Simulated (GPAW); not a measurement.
GaF:

```
CELL_PARAMETERS angstrom
0.00000 2.57696 2.57696
2.57696 0.00000 2.57696
2.57696 2.57696 0.00000
ATOMIC_POSITIONS crystal
Ga 0.25000 0.25000 0.25000
F 0.00000 0.00000 0.00000
```

The cell was built by a generator and needn't be a form met in nature.

Base run:

| Property | Result |
| --- | --- |
| Program | GPAW 26.7.0 |
| Functional | RPBE |
| Potentials or basis | the program's PAW data sets (release 1.2.1) made for this functional |
| Cutoff | 800 eV |
| Basis | pw |
| k mesh | 9 × 9 × 9 |
| Occupations | fermi-dirac, width 0.05 eV |
| Spin | no spin polarisation |

Its results: band gap on the k mesh 1.00 eV, direct; pressure 15.6 GPa.

Problem. After a change of settings the same cell gave: band gap on the k mesh 0.99 eV, direct; pressure 14.9 GPa. Which change was it?
A. functional from RPBE to LDA; band points from 100 to 60
B. functional from RPBE to PBEsol; potentials or basis from the program's PAW data sets (release 1.2.1) made for this functional to PAW data sets generated in the run's folder for this functional
C. functional from RPBE to revPBE

Solution. C.

Caveats: the mesh misses the band edges, which the band path finds closer together; so large a pressure means that the cell lies far from this level's equilibrium, or that cutoff or potentials fall short (some runs).

Runs at the PBE level aren't shown here.

Wall times with 2 atoms in the input: LDA band structure, 26 s; RPBE band structure, 32 s; revPBE band structure, 33 s; PBEsol band structure, 36 s. They ran on one thread of Arm Neoverse V2. Each time covers all that its run computed. The hosts were shared with other jobs, which can slow a run.
